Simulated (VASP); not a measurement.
# From VASP inputs to the unnamed code: KH (rocksalt)

INCAR

```
GGA = PE
ENCUT = 600
NELM = 120
LCHARG = .FALSE.
LWAVE = .FALSE.
LASPH = .TRUE.
LREAL = .FALSE.
EDIFF = 1E-7
SIGMA = 0.02
ISMEAR = -1
NBANDS = 12
PREC = Accurate
ISIF = 3
EDIFFG = -5E-3
IBRION = 2
NSW = 40
```

KPOINTS

```
KPOINTS created by Atomic Simulation Environment
0
Gamma
8 8 8
0 0 0
```

POSCAR

```
K  H
 1.0000000000000000
     0.0000000000000000    2.3709060000000002    2.3709060000000002
     2.3709060000000002    0.0000000000000000    2.3709060000000002
     2.3709060000000002    2.3709060000000002    0.0000000000000000
 K   H
   1   1
Cartesian
  0.0000000000000000  0.0000000000000000  0.0000000000000000
  2.3709060000000002  2.3709060000000002  2.3709060000000002
```

VASP ran with the recommended PBE PAW datasets (10 valence electrons in the cell).

Write an unnamed-code input for this cell and level of theory.



```yaml
crystal:
  lattice:
    - [0.0, 2.370906, 2.370906]
    - [2.370906, 0.0, 2.370906]
    - [2.370906, 2.370906, 0.0]
  atoms:
    - { symbol: K, position: [0.0, 0.0, 0.0] }
    - { symbol: H, position: [0.5, 0.5, 0.5] }
kpoints:
  mp_grid: { grid: [8, 8, 8] }
hamiltonian:
  xc: pbe
scf:
  occupations: { method: fermi_dirac, width: 0.02 }
relax:
  f_tol: 0.005
  cell: {}
```

Other inputs would serve too.

```json
{"": "relaxed cell vector lengths", "VASP": "4.031, 4.031, 4.031 Å", "unnamed code": "4.026, 4.026, 4.026 Å"}
{"": "relaxed cell volume", "VASP": "46.31 Å³", "unnamed code": "46.16 Å³"}
```

Datasets and cutoffs are each program's own. VASP's cell holds 10 valence electrons and the unnamed code's 10.

Time and hardware: the PBE relaxation behind this (2 atoms in its input) took 46 s of wall time on one MPI rank of Intel Xeon Platinum 8488C. Command: `mpirun -np 1 vasp_std`. The host was shared with other jobs, which can slow a run.
